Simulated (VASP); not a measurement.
Wanted: the native input for a VASP 6.6.1 run.

```yaml
Task: single point
Functional: r2SCAN
Potentials_or_basis: VASP PAW PBE potentials, release 64 (Mg, Se)
Cutoff: 520 eV
k_mesh: 8 × 8 × 8
Occupations: gaussian, width 0.02 eV
Spin: no spin polarisation
Dipole_correction: no
Further_INCAR_settings: ALGO = Normal; EDIFF = 1e-06; NBANDS = 11
```

The system is MgSe.

```xyz
2
Lattice="0.0000 2.9735 2.9735 2.9735 0.0000 2.9735 2.9735 2.9735 0.0000" Properties=species:S:1:pos:R:3 pbc="T T T"
Mg    0.0000    0.0000    0.0000
Se    1.4867    1.4867    1.4867
```

The cell comes from a database or a generator and needn't be the stable form of this composition.

The input as run:

POSCAR

```
MgSe
1.0
    0.0000000000      2.9734717766      2.9734717766
    2.9734717766      0.0000000000      2.9734717766
    2.9734717766      2.9734717766      0.0000000000
Mg Se
1 1
Direct
    0.0000000000      0.0000000000      0.0000000000
    0.2500000000      0.2500000000      0.2500000000
```

INCAR.step1

```
PREC = Accurate
ENCUT = 520
ISMEAR = 0
SIGMA = 0.02
LREAL = F
LASPH = T
NELM = 100
NBANDS = 11
GGA = PE
ALGO = Normal
EDIFF = 1E-4
LWAVE = T
LCHARG = F
```

INCAR.step2

```
PREC = Accurate
ENCUT = 520
EDIFF = 1E-6
ISMEAR = 0
SIGMA = 0.02
LREAL = F
LASPH = T
NELM = 100
ALGO = Normal
ISIF = 2
LWAVE = F
LCHARG = F
METAGGA = R2SCAN
LMIXTAU = T
NBANDS = 11
ISTART = 1
```

KPOINTS

```
Automatic mesh
0
Gamma
  8 8 8
```

Potentials or basis: VASP PAW PBE potentials, release 64 (Mg, Se).

Command:

```bash
$ cat potpaw_PBE.64/Mg/POTCAR potpaw_PBE.64/Se/POTCAR > POTCAR
$ cp INCAR.step1 INCAR
$ mpirun -np 1 vasp_std > vasp.out
$ cp INCAR.step2 INCAR
$ mpirun -np 1 vasp_std > vasp.out
```

It gave:

```json
{
 "Pressure": "-0.2 GPa",
 "Band gap on the k mesh": "3.32 eV, direct"
}
```

Caveat: the PAW data sets were made with another functional, which shifts forces and pressure a little.

Wall time 52 s on 1 thread of Intel(R) Xeon(R) Platinum 8488C (Sapphire Rapids), with other jobs on the host, peak memory 0.19 GiB.
